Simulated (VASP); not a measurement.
# TbTe (Fm-3m) in VASP: a series of runs

Runs on TbTe. Level: LDA+U. Tasks: single point.

Everything below comes from runs of VASP 6.6.1. Logs are shortened: lines on timing, memory, paths and dates and some standing lists are left out, and cuts for length are marked.

**1. Starting point**

Symmetry: Fm-3m, No. 225, cubic system. Conventional cell: a = 6.110 Å, b = 6.110 Å, c = 6.110 Å, α = 90.00°, β = 90.00°, γ = 90.00°. Tb (site symmetry m-3m) is surrounded by 6 Te at 3.06 Å. Around Te (site symmetry m-3m) lie 6 Tb at 3.06 Å.

The cell comes from a database or a generator and needn't be the stable form of this composition.

**2. Single point, LDA+U, collinear spin, twin_end start**

INCAR reads:

```
SYSTEM = TbTe
  PREC = Accurate
  ENCUT = 520
  EDIFF = 1E-7
  ISMEAR = 0
  SIGMA = 0.05
  LREAL = .False.
  LASPH = .True.
  NELM = 150
  ALGO = Normal
  ISIF = 2
  LWAVE = .False.
  LCHARG = .True.
  ISPIN = 2
  MAGMOM = 6.27 -0.02
  LORBIT = 11
  LMAXMIX = 6
  LDAU = .True.
  LDAUTYPE = 2
  LDAUL = 3 -1
  LDAUU = 3 0
  LDAUJ = 0 0
  LDAUPRINT = 1
  GGA = CA
  LELF = .True.
  LVHAR = .True.
  NBANDS = 24
```

KPOINTS reads:

```
regular mesh
0
Gamma
  5 5 5
  0 0 0
```

POSCAR reads:

```
TbTe
1.0
    0.0000000000      3.0550003100      3.0550003100
    3.0550003100      0.0000000000      3.0550003100
    3.0550003100      3.0550003100      0.0000000000
Tb Te
1 1
Direct
    0.5000000000      0.5000000000      0.5000000000
    0.0000000000      0.0000000000      0.0000000000
```

Potentials or basis: VASP PAW PBE potentials, release 64 (Tb, Te).

Launch:

```sh
cat potpaw_PBE.64/Tb/POTCAR potpaw_PBE.64/Te/POTCAR > POTCAR
mpirun -np 1 vasp_std > vasp.out
```

OUTCAR:

```text
SYSTEM = TbTe
   PREC = Accurate
   ENCUT = 520
   EDIFF = 1E-7
   ISMEAR = 0
   LREAL = .False.
   LASPH = .True.
   NELM = 150
   ISIF = 2
   ISPIN = 2
   LORBIT = 11
   GGA = CA

 ion  position               nearest neighbor table
   1  0.500  0.500  0.500-   2 3.06   2 3.06   2 3.06   2 3.06   2 3.06   2 3.06
   2  0.000  0.000  0.000-   1 3.06   1 3.06   1 3.06   1 3.06   1 3.06   1 3.06

  LATTYP: Found a face centered cubic cell.
 ALAT       =     6.1100006200

  Lattice vectors:

 A1 = (   0.0000000000,   3.0550003100,   3.0550003100)
 A2 = (   3.0550003100,   0.0000000000,   3.0550003100)
 A3 = (   3.0550003100,   3.0550003100,   0.0000000000)

Analysis of symmetry for initial positions (statically):
=====================================================================
 Subroutine PRICEL returns:
 Original cell was already a primitive cell.

 Routine SETGRP: Setting up the symmetry group for a
 face centered cubic supercell.

 Subroutine GETGRP returns: Found 48 space group operations
 (whereof 48 operations were pure point group operations)
 out of a pool of 48 trial point group operations.

The static configuration has the point symmetry O_h .

Analysis of symmetry for dynamics (positions and initial velocities):
=====================================================================
 Subroutine PRICEL returns:
 Original cell was already a primitive cell.

 Routine SETGRP: Setting up the symmetry group for a
 face centered cubic supercell.

 Subroutine GETGRP returns: Found 48 space group operations
 (whereof 48 operations were pure point group operations)
 out of a pool of 48 trial point group operations.

The dynamic configuration has the point symmetry O_h .

Analysis of structural, dynamic, and magnetic symmetry:
=====================================================================
 Subroutine PRICEL returns:
 Original cell was already a primitive cell.

 Routine SETGRP: Setting up the symmetry group for a
[... 169 lines left out ...]
  o =  0.9884  v =  0.6124 -0.0000 -0.7906 -0.0000 -0.0000 -0.0000  0.0000  0.0000  0.0000  0.0000  0.0000  0.0000  0.0000  0.0000      0.0000  0.0000  0.0000  0.0000  0.0000  0.0000  0.0000  0.0000  0.0000  0.0000  0.0000  0.0000  0.0000  0.0000
  o =  0.9884  v =  0.0000  0.0000  0.0000 -0.0000 -0.7905 -0.0074 -0.6124  0.0000  0.0000  0.0000  0.0000  0.0000  0.0000  0.0000      0.0000  0.0000  0.0000  0.0000  0.0000  0.0000  0.0000  0.0000  0.0000  0.0000  0.0000  0.0000  0.0000  0.0000
  o =  0.9884  v =  0.0000 -0.0000 -0.0000  0.0000 -0.0058  1.0000 -0.0045  0.0000  0.0000  0.0000  0.0000  0.0000  0.0000  0.0000      0.0000  0.0000  0.0000  0.0000  0.0000  0.0000  0.0000  0.0000  0.0000  0.0000  0.0000  0.0000  0.0000  0.0000
  o =  0.9888  v =  0.0000 -1.0000  0.0000 -0.0000  0.0000 -0.0000 -0.0000  0.0000  0.0000  0.0000  0.0000  0.0000  0.0000  0.0000      0.0000  0.0000  0.0000  0.0000  0.0000  0.0000  0.0000  0.0000  0.0000  0.0000  0.0000  0.0000  0.0000  0.0000

 number of electron      24.9999996 magnetization       5.7675089

 Free energy of the ion-electron system (eV)
  ---------------------------------------------------
  ext. energy  EPLUGINS =         0.00000000
  ---------------------------------------------------
  free energy    TOTEN  =       -15.14199752 eV

  energy without entropy =      -15.12405444  energy(sigma->0) =      -15.13302598

 E-fermi :   6.0677     XC(G=0): -10.4362

 val. band max:        6.0579960213   @ k =  -0.4000   0.2000   0.0000
 cond. band min:       6.0742152588   @ k =   0.4000   0.2000   0.0000
 fundamental gap:      0.0162192375
 Fermi energy:         6.0677042207

 spin component 1

 k-point     1 :       0.0000    0.0000    0.0000
  band No.  band energies     occupation
      1     -40.1500      1.00000
      2     -16.9804      1.00000
      3     -16.9803      1.00000
      4     -16.9803      1.00000
      5      -6.7907      1.00000
      6       0.1300      1.00000
[... 259 lines left out ...]
     23      13.6636      0.00000
     24      15.0840      0.00000
 Fermi energy:         6.0677042207

 spin component 2

 k-point     1 :       0.0000    0.0000    0.0000
  band No.  band energies     occupation
      1     -37.8302      1.00000
      2     -15.2938      1.00000
      3     -15.2938      1.00000
      4     -15.2938      1.00000
      5      -6.7515      1.00000
      6       4.0260      1.00000
[... 259 lines left out ...]
     23      14.0811      0.00000
     24      15.4356      0.00000

------------------------ aborting loop because EDIFF is reached ----------------------------------------

  FORCE on cell =-STRESS in cart. coord.  units (eV):
  Direction    XX          YY          ZZ          XY          YZ          ZX
  --------------------------------------------------------------------------------------
  -------------------------------------------------------------------------------------
  Total       -0.3913583     -0.3913583     -0.3913583      0.0000000      0.0000000      0.0000000
  in kB      -10.9956604    -10.9956604    -10.9956604      0.0000000      0.0000000      0.0000000
  external PRESSURE =     -10.9956604 kB  Pullay stress =       0.0000000 kB

 VOLUME and BASIS-vectors are now :
 -----------------------------------------------------------------------------
  energy-cutoff  :      520.00
  volume of cell :       57.02
      direct lattice vectors                 reciprocal lattice vectors
     0.000000000  3.055000310  3.055000310    -0.163666105  0.163666105  0.163666105
     3.055000310  0.000000000  3.055000310     0.163666105 -0.163666105  0.163666105
     3.055000310  3.055000310  0.000000000     0.163666105  0.163666105 -0.163666105

 POSITION                                       TOTAL-FORCE (eV/Angst)
 -----------------------------------------------------------------------------------
      3.05500      3.05500      3.05500         0.000000     -0.000000      0.000000
      0.00000      0.00000      0.00000        -0.000000      0.000000      0.000000
 -----------------------------------------------------------------------------------
    total drift:                               -0.000000     -0.000000      0.000000

  FREE ENERGIE OF THE ION-ELECTRON SYSTEM (eV)
  ---------------------------------------------------
  free  energy   TOTEN  =       -15.1419975213 eV

  energy  without entropy=      -15.1240544369  energy(sigma->0) =      -15.13302598

 total charge

# of ion       s       p       d       f       tot
--------------------------------------------------
    1        2.022   5.611   0.510   8.194  16.337
    2        1.345   2.149   0.041   0.000   3.535
--------------------------------------------------
tot          3.367   7.760   0.551   8.194  19.872

 magnetization (x)

# of ion       s       p       d       f       tot
--------------------------------------------------
    1       -0.002  -0.047   0.058   5.629   5.638
    2       -0.002  -0.015   0.000   0.000  -0.017
--------------------------------------------------
tot         -0.004  -0.062   0.058   5.629   5.621
```

stdout:

```text
POSCAR found type information on POSCAR TbTe
 POSCAR found :  2 types and       2 ions
 scaLAPACK will be used
 -----------------------------------------------------------------------------
|                                                                             |
|                                                                             |
|     You enforced a specific xc type in the INCAR file but a different       |
|     I HOPE YOU KNOW WHAT YOU ARE DOING!                                     |
|                                                                             |
 -----------------------------------------------------------------------------

 LDA part: xc-table for (Slater(with rela. corr.)+CA(PZ))
 , standard interpolation
 POSCAR, INCAR and KPOINTS ok, starting setup
 FFT: planning ... GRIDC
 FFT: planning ... GRID_SOFT
 FFT: planning ... GRID
 WAVECAR not read
 entering main loop
```

Wall time 66 s (1 thread of AMD EPYC 7R43 (Zen 3), shared host); peak memory 0.14 GiB.

Results:

```yaml
Free_energy: -15.1420 eV
Pressure: -1.1 GPa
Band_gap_on_the_k_mesh: none (metal or under the smearing width)
Net_moment: 5.77 μB per cell
Site_moments: Tb +5.64; Te -0.02 μB
Valence_electrons_inside_the_program's_atomic_spheres: Tb 16.34; Te 3.54
```

Levels at points of the mesh, in eV from the Fermi level:
Spin up:
| k point | band 13 | band 14 | band 15 | band 16 | band 17 | band 18 |
| --- | --- | --- | --- | --- | --- | --- |
| (0.00, 0.00, 0.00) | -1.55 | -1.55 | -1.55 | 0.12 | 0.12 | 0.12 |
Spin down:
| k point | band 5 | band 6 | band 7 | band 8 | band 9 | band 10 | band 11 | band 12 | band 13 | band 14 |
| --- | --- | --- | --- | --- | --- | --- | --- | --- | --- | --- |
| (0.00, 0.00, 0.00) | -12.82 | -2.04 | -2.04 | -2.04 | 0.51 | 0.51 | 0.51 | 0.52 | 0.52 | 0.52 |

Eigenvalues of the final occupation matrices:
```tsv
site	spin	trace	eigenvalues
site 1 f	1	6.92	0.99 0.99 0.99 0.99 0.99 0.99 0.99
site 1 f	2	1.28	0.00 0.00 0.00 0.01 0.42 0.42 0.42
```

Caveat: the magnetic or orbital state may not be the lowest; the PAW data sets were made with another functional, which shifts forces and pressure a little; spin-orbit coupling is left out, which moves the levels of the heavy elements.

**3. Single point, LDA+U, collinear spin, twin_end start**

INCAR reads:

```
ALGO = Normal
EDIFF = 1E-7
ENCUT = 520
GGA = CA
ISIF = 2
ISMEAR = 0
ISPIN = 2
LASPH = T
LCHARG = F
LDAU = T
LDAUJ = 0 0
LDAUL = 3 -1
LDAUPRINT = 1
LDAUTYPE = 2
LDAUU = 3 0
LMAXMIX = 6
LORBIT = 11
LREAL = F
LWAVE = F
MAGMOM = 6.24 -0.02
NBANDS = 24
NELM = 150
PREC = Accurate
SIGMA = 0.05
```

KPOINTS reads:

```
k-points
0
Gamma
  5 5 5
```

POSCAR is that of step 2.

Potentials or basis: VASP PAW PBE potentials, release 64 (Tb, Te).

Launch:

```sh
cat potpaw_PBE.64/Tb/POTCAR potpaw_PBE.64/Te/POTCAR > POTCAR
mpirun -np 1 vasp_std > vasp.out
```

OUTCAR:

```text
EDIFF = 1E-7
   ENCUT = 520
   GGA = CA
   ISIF = 2
   ISMEAR = 0
   ISPIN = 2
   LASPH = T
   LORBIT = 11
   LREAL = F
   NELM = 150
   PREC = Accurate

 ion  position               nearest neighbor table
   1  0.500  0.500  0.500-   2 3.06   2 3.06   2 3.06   2 3.06   2 3.06   2 3.06
   2  0.000  0.000  0.000-   1 3.06   1 3.06   1 3.06   1 3.06   1 3.06   1 3.06

  LATTYP: Found a face centered cubic cell.
 ALAT       =     6.1100006200

  Lattice vectors:

[... 783 lines left out ...]
  external PRESSURE =     -11.2961974 kB  Pullay stress =       0.0000000 kB

 VOLUME and BASIS-vectors are now :
 -----------------------------------------------------------------------------
  energy-cutoff  :      520.00
  volume of cell :       57.02
      direct lattice vectors                 reciprocal lattice vectors
     0.000000000  3.055000310  3.055000310    -0.163666105  0.163666105  0.163666105
     3.055000310  0.000000000  3.055000310     0.163666105 -0.163666105  0.163666105
     3.055000310  3.055000310  0.000000000     0.163666105  0.163666105 -0.163666105

 POSITION                                       TOTAL-FORCE (eV/Angst)
 -----------------------------------------------------------------------------------
      3.05500      3.05500      3.05500         0.000000     -0.000000      0.000000
      0.00000      0.00000      0.00000        -0.000000      0.000000     -0.000000
 -----------------------------------------------------------------------------------
    total drift:                               -0.000000     -0.000000      0.000000

  FREE ENERGIE OF THE ION-ELECTRON SYSTEM (eV)
  ---------------------------------------------------
  free  energy   TOTEN  =       -15.1419975662 eV

  energy  without entropy=      -15.1240582189  energy(sigma->0) =      -15.13302789

 total charge

# of ion       s       p       d       f       tot
--------------------------------------------------
    1        2.022   5.611   0.510   8.193  16.337
    2        1.345   2.149   0.041   0.000   3.535
--------------------------------------------------
tot          3.367   7.760   0.551   8.193  19.872

 magnetization (x)

# of ion       s       p       d       f       tot
--------------------------------------------------
    1       -0.002  -0.047   0.057   5.629   5.638
    2       -0.002  -0.015   0.000   0.000  -0.017
--------------------------------------------------
tot         -0.004  -0.062   0.058   5.629   5.621
```

stdout:

```text
POSCAR found type information on POSCAR TbTe
 POSCAR found :  2 types and       2 ions
 scaLAPACK will be used
 -----------------------------------------------------------------------------
|                                                                             |
|                                                                             |
|     You enforced a specific xc type in the INCAR file but a different       |
|     I HOPE YOU KNOW WHAT YOU ARE DOING!                                     |
|                                                                             |
 -----------------------------------------------------------------------------

 LDA part: xc-table for (Slater(with rela. corr.)+CA(PZ))
 , standard interpolation
 POSCAR, INCAR and KPOINTS ok, starting setup
 FFT: planning ... GRIDC
 FFT: planning ... GRID_SOFT
 FFT: planning ... GRID
 WAVECAR not read
 entering main loop
```

Wall time 64 s (1 thread of AMD EPYC 7R43 (Zen 3), shared host); peak memory 0.14 GiB.

Results:

```
Free energy                                           : -15.1420 eV
Pressure                                              : -1.1 GPa
Band gap on the k mesh                                : none (metal or under the smearing width)
Net moment                                            : 5.77 μB per cell
Site moments                                          : Tb +5.64; Te -0.02 μB
Valence electrons inside the program's atomic spheres : Tb 16.34; Te 3.54
```

Eigenvalues of the final occupation matrices:
| site | spin | trace | eigenvalues |
| --- | --- | --- | --- |
| site 1 f | 1 | 6.92 | 0.99 0.99 0.99 0.99 0.99 0.99 0.99 |
| site 1 f | 2 | 1.28 | 0.00 0.00 0.00 0.01 0.42 0.42 0.42 |

Caveat: the magnetic or orbital state may not be the lowest; the PAW data sets were made with another functional, which shifts forces and pressure a little; spin-orbit coupling is left out, which moves the levels of the heavy elements. The state reached can hang on the start; a lower one may exist.
